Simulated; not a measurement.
## Structure search for ScGa3Te

The calculation used an electronic-structure code, DFT PBE, scalar-relativistic, plane waves, PAW. Settings: cutoff 420 eV, Γ-centred meshes spaced at most about 0.3 Å⁻¹, and about 0.25 Å⁻¹ or finer for metals (2π included), Gaussian smearing. Spin is collinear in cells that carry moments; the others ran without spin or lost their moments.

Energies over the elements count from the elements' standard structures at the same level, with no fitted energy shifts.

These are static total energies at zero pressure. Only the structures computed here compete, so a lower one can exist. Spin–orbit coupling, which can matter for Te, is left out. The reference form of Te is held partly by dispersion forces, which this level lacks. The magnetic state reached may not be the lowest.

Invented guesses were relaxed alike, and ends that match in structure, energy and magnetic state were merged. ΔE counts from the first row. Coordination counts Ga or Sc atoms around Te (for each partner element, those within 1.25 times its shortest distance or 1.15 times the sum of covalent radii, where it is the nearest in units of that sum or under 1.3; the shortest distance is added where it is long for a bond). The ends were matched against large subsets of the Crystallography Open Database and the Materials Project, so a missing match doesn't prove that a structure is unreported.

```csv
#,reached from,type and space group,atoms,Å³/atom,coordination,ΔE (meV/atom),gap on mesh (eV),moments,in databases
1,random cell,P6/mmm (No. 191),5,30.4,Te 2,0,0.00,none,no match
2,GaNi3As type (P-6m2),P-6m2 (No. 187),5,24.3,Te 8 from 3.2 Å,182,0.00,none,no match
3,Sc3TlB type (Pm-3m),"antiperovskite, Pm-3m (No. 221)",5,30.5,Te 12 from 3.8 Å,604,0.00,"parallel, 0.5 μB",no match
4,LuRu3C type (Pm-3m),"antiperovskite, Pm-3m (No. 221)",5,30.6,Te 6,851,0.00,none,no match
```

The lowest: Space group P6/mmm (No. 191), hexagonal, a = 5.655 Å, c = 5.498 Å. Sc has 2 Te at 2.75 Å and 6 Ga at 2.83 Å; Ga has 4 Ga at 2.83 Å and 2 Sc at 2.83 Å; Te has 2 Sc at 2.75 Å. Its energy over the elements is −0.15 eV/atom. It lies below the elements, which doesn't yet make it stable against other compounds or structures. An observed structure of this formula, if there is one, may be missing.

```
Sc Ga Te
1.0
     5.65458    0.00000    0.00000
    -2.82729    4.89701    0.00000
     0.00000    0.00000    5.49769
Sc Ga Te
1 3 1
Direct
  0.00000 0.00000 0.50000
  0.50000 0.00000 0.50000
  0.00000 0.50000 0.50000
  0.50000 0.50000 0.50000
  0.00000 0.00000 0.00000
```

The second: Space group P-6m2 (No. 187), hexagonal, a = 4.701 Å, c = 6.360 Å. Sc has 3 Ga at 2.71 Å and 6 Ga at 3.11 Å; around Ga on a site of symmetry 3m lie 4 Ga at 3.05–3.11 Å, 3 Sc at 3.11 Å, 3 Te at 3.18 Å and 1 Ga at 3.31 Å; Ga on a site of symmetry -6m2 is surrounded by 3 Sc at 2.71 Å, 6 Ga at 3.11 Å and 2 Te at 3.18 Å; Te has 8 Ga at 3.18 Å. Counting Ga or Sc atoms around Te, the first has Te 2 and the second has Te 8 from 3.2 Å. Cells relaxed within their symmetry can be saddle points. Some structure types and database cells were kept out of the candidates from the start, so a known form may be missing.
